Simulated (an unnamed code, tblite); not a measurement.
# CaI$_{2}$ with GFN1-xTB from a Python script

These are simulated results from tblite 0.8.0, not measurements. The cell was built from a prototype and was relaxed with r2SCAN in plane waves (unnamed code). It may be hypothetical. It is a single sheet, repeated along a and b, with vacuum along c. All runs are without spin polarisation.

The sheet's in-plane cell has a = 4.360 Å, b = 4.360 Å (γ = 120.0°), and its outermost atoms lie 3.88 Å apart along the normal. Ca is surrounded by 6 I at 3.18 Å; I is surrounded by 3 Ca at 3.18 Å.

tblite solves periodic systems at the zone centre alone, so the script builds a cluster of 3×3×1 conventional cells (27 atoms), which folds in a coarse mesh of k points.

run.py reads:

```python
import json
from ase import Atoms
from ase.build import make_supercell
from ase.units import Bohr, GPa, Hartree
from tblite.interface import Calculator

atoms = Atoms(['Ca', 'I', 'I'],
              cell=[[4.359583, 0.0, 0.0], [-2.179791, 3.77551, -0.0], [0.0, -0.0, 31.762392]],
              scaled_positions=[[0.333333, 0.666667, 0.283354], [0.666667, 0.333333, 0.34451], [0.666667, 0.333333, 0.222198]],
              pbc=True)
cluster = make_supercell(atoms, [[3, 0, 0], [0, 3, 0], [0, 0, 1]])
calc = Calculator('GFN1-xTB', cluster.numbers, cluster.positions / Bohr, lattice=cluster.cell[:] / Bohr, periodic=cluster.pbc)
calc.set('temperature', 0.02 / Hartree)
calc.set('max-iter', 150)
res = calc.singlepoint()
levels = res.get('orbital-energies') * Hartree
nv = round(res.get('orbital-occupations').sum() / 2)
cells = len(cluster) // len(atoms)
out = {'energy_per_cell': res.get('energy') * Hartree / cells, 'homo': levels[nv - 1], 'lumo': levels[nv],
       'stress': (-res.get('virial') * Hartree / cluster.get_volume() / GPa).tolist(), 'charges': res.get('charges')[:len(atoms)].tolist(), 'electrons': 2 * nv / cells}
json.dump(out, open('results.json', 'w'))
for key, value in out.items():
    print(key, value)
```

Command: `python run.py`.

Output:

```
------------------------------------------------------------
  cycle        total energy    energy error   density error
------------------------------------------------------------
      1     -77.80391854379  -7.7762611E+01   6.3580600E-01
      2     -78.52924770139  -7.2532916E-01   3.5970021E-01
      3     -78.53982497127  -1.0577270E-02   1.6956449E-01
      4     -78.57147271078  -3.1647740E-02   3.1109687E-02
      5     -78.56398789323   7.4848176E-03   3.7332682E-02
      6     -78.57670448138  -1.2716588E-02   1.8212976E-03
      7     -78.57673221796  -2.7736571E-05   7.3555978E-05
      8     -78.57673226424  -4.6286772E-08   2.5600701E-06
------------------------------------------------------------

energy_per_cell -237.5757549084047
homo -10.029903074540155
lumo -5.988220152119937
stress [[-0.4208470944366735, -0.0001319878617231533, -1.1915795287904777e-14], [-0.00013198786172313826, -0.4209996649274608, 2.0229414301414233e-14], [-1.188898913662427e-14, 2.0211203861504172e-14, -0.424910973937071]]
charges [0.3272109374023252, -0.16360135461647793, -0.1636013546162382]
electrons 16.0
```

The cycle table is in hartree for the whole cluster, and the lines after it are in eV (the energy for one cell). The printed stress is in GPa and positive in compression, and the pressure is its mean diagonal, here averaged over the vacuum too.

GFN1-xTB gives a gap of 4.04 eV. On the same cell, plane-wave PBE (unnamed code, 12×12×1 k points and the special points) gives a gap of 3.30 eV and r2SCAN a gap of 3.71 eV; on shared hosts these took about 37 and 83 core-seconds on the 3-atom cell. Spin-orbit coupling, left out in all these runs, can cut or reorder the gap by tenths of an eV, up to about 1 eV with Pb or Bi. xTB was fitted to molecules, so gaps, charges and pressures of solids can be far off, and the gap also depends on the size of the cluster.

xTB was fitted mostly to molecules, and a small cluster samples few k points, so gaps, pressures and kinks along a curve can be far from a solid's.

Spin-orbit coupling is left out, which matters wherever the heavy atoms make up the band edges.
